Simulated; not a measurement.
Runs of the program on RuN. It takes space group F-43m (No. 216, cubic). The conventional cell has a = 4.895 Å, b = 4.895 Å, c = 4.895 Å, α = 90.00°, β = 90.00°, γ = 90.00°. Ru (site symmetry -43m) has 4 N at 2.12 Å as nearest neighbours. N (site symmetry -43m) is surrounded by 4 Ru at 2.12 Å. The cell comes from a database or a generator and needn't be the stable form of this composition.

```csv
level,spin,U,k mesh,smearing,gap on the mesh (eV),pressure (GPa),moment (μB)
LDA+U,off,Ru d U = 7 eV,7 × 7 × 7,gaussian 0.05 eV,none,-41.4,-
LDA+U,"non-collinear, random start",Ru d U = 5 eV,7 × 7 × 7,gaussian 0.05 eV,none,-42.7,0.00
LDA+U,"collinear, ferromagnetic start",Ru d U = 7 eV,7 × 7 × 7,gaussian 0.05 eV,none,(a),1.00
PBE,off,-,9 × 9 × 9,fermi-dirac 0.05 eV,none,-34.5,-
```

Alike in all rows: task single point; potentials or basis all-electron LAPW, scalar-relativistic; cell as given; cutoff (eV) 356; basis error allowed 0.001 eV/atom.

Estimate the missing entries.

(a) -20.9.

Caveats: the k mesh is thin for a metal, which can move the energy by tens of meV per atom (some runs); the pressure on the cell as given is tens of GPa (some runs); U is the effective U less J, on atomic orbitals that reach past the spheres (some runs); U without spin polarisation on a metal has little footing (some runs); the starting moments weren't kept (some runs).

A k mesh can miss the band edges, and the runs leave out spin-orbit coupling on Ru.

A gap of «none» marks a metal or a gap under the smearing width.

Wall time of the runs with 2 atoms in the input: PBE single point, 14 s; LDA+U single point (3 runs), 13 s to 9.9 min each. They ran on one thread of Arm Neoverse V2. Launch command: `dft run input.yaml --threads 1 --pin off --max-ram 3072MiB --backend cpu --events-out ev --progress --plain --runs-dir out`. This isn't a like-for-like benchmark. The hosts were shared with other jobs. The program was a development build.
